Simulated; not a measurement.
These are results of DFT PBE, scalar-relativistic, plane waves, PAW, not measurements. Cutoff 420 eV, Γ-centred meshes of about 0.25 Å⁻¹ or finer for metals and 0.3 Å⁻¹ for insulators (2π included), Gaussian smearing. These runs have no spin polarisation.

Temperature and zero-point effects are left out.

Compare these two cells of IrPt2, each relaxed at this level.

A.

```yaml
crystal:
  lattice:
    - [-1.39825, 1.96013, 4.17173]
    - [1.39825, -1.96013, 4.17173]
    - [1.39825, 1.96013, -4.17173]
  atoms:
    - { symbol: Ir, position: [0.00000, 0.00000, 0.00000] }
    - { symbol: Pt, position: [0.33514, 0.33514, 0.00000] }
    - { symbol: Pt, position: [0.66486, 0.66486, 0.00000] }
```

B.

```yaml
crystal:
  lattice:
    - [2.77936, 0.00000, 0.00000]
    - [-1.38968, 2.40699, 0.00000]
    - [0.00000, 0.00000, 13.68599]
  atoms:
    - { symbol: Ir, position: [0.33333, 0.66667, 0.92180] }
    - { symbol: Ir, position: [0.66667, 0.33333, 0.07820] }
    - { symbol: Pt, position: [0.00000, 0.00000, 0.24355] }
    - { symbol: Pt, position: [0.33333, 0.66667, 0.41442] }
    - { symbol: Pt, position: [0.66667, 0.33333, 0.58558] }
    - { symbol: Pt, position: [0.00000, 0.00000, 0.75645] }
```

**Question.** Which is lower in energy, and by how much?

**Answer.** B is lower, by 78 meV/atom. A has Ir and Pt ordered on fcc sites, space group Immm (No. 71), 15.2 Å³/atom and no gap on its mesh; B has Ir and Pt ordered on fcc sites, space group P-3m1 (No. 164), 15.3 Å³/atom and no gap. Counting all near atoms (those within 1.25 times the shortest distance at each site), A and B both have Ir 12, Pt 12. Both come from trial cells of a structure search.

These runs have no spin–orbit coupling, which can matter for Ir and Pt. Trial moments fell under 0.15 μB along the way in Immm and P-3m1; another start might hold them. Cells relaxed within their symmetry can be saddle points.

Wall-clock times with 3 to 6 atoms in the input, where recorded: PBE single point (2 runs), 12 to 18 s each; PBE cell relaxation (2 runs), 66 s to 1.7 min each. They ran on one thread of Intel Xeon Platinum 8488C (Sapphire Rapids). Launch command: `dft run input.yaml --threads 1 --pin off --max-ram 2560MiB --backend cpu --events-out ev --progress --plain --runs-dir out`. The times give a sense of scale, and aren't a controlled comparison. The hosts were shared, so the times are rough. The program was a development build.
